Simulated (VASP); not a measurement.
# BaTiO₃: self-consistent run

BaTiO₃, Cm (no. 8), 5 atoms in the cell. R2SCAN; PAW potentials Ba_sv, Ti_sv, O (PBE set).

The cell is changed on purpose: last atom moved by 0.04 Å along z, cell strained by -1.0% along z.

What the run is for: forces.

## Input

INCAR:
```
METAGGA = R2SCAN ; ISMEAR = 0
SIGMA = 0.03 ; LWAVE = F
LCHARG = F ; ISIF = 2
PREC = Accurate ; LASPH = T
LREAL = F ; ALGO = Normal
EDIFF = 1E-7 ; NELM = 120
GGA_COMPAT = F ; ENCUT = 840
EFERMI = MIDGAP ; LMIXTAU = T
KPAR = 8 ; NBANDS = 46
ADDGRID = F
```

KPOINTS:
```
Automatic mesh
0
Gamma
  9 9 9
  0 0 0
```

POSCAR:
```
BaTiO3
1.0
    2.8273666084      1.6323808724      2.2952095583
   -2.8273666084      1.6323808724      2.2952095583
    0.0000000000     -3.2647617449      2.2952095583
Ba Ti O
1 1 3
Direct
    0.0000000000      0.0000000000      0.0000000000
    0.4845000000      0.4845000000      0.4845000000
    0.5086000000      0.0175000000      0.5086000000
    0.0175000000      0.5086000000      0.5086000000
    0.5143511100      0.5143511100      0.0232511100
```

Commands:
```
cat potpaw_PBE.64/Ba_sv/POTCAR potpaw_PBE.64/Ti_sv/POTCAR potpaw_PBE.64/O/POTCAR > POTCAR
mpirun -np 8 vasp_std > vasp.out
```

## Result

- Pressure (GPa): 6.32
- Gap on the mesh (eV): 2.892
- Fermi level (eV): 4.948

Levels at the zone centre (eV from the valence top there):

| 1 | 2 | 3 |
|---|---|---|
| -0.014 | 0.000 | 3.305 |

The largest force is 0.499 eV/A.

VASP 6.6.1 took 305 s on 8 cores (Intel Xeon 6975P-C (Granite Rapids)), a shared host.
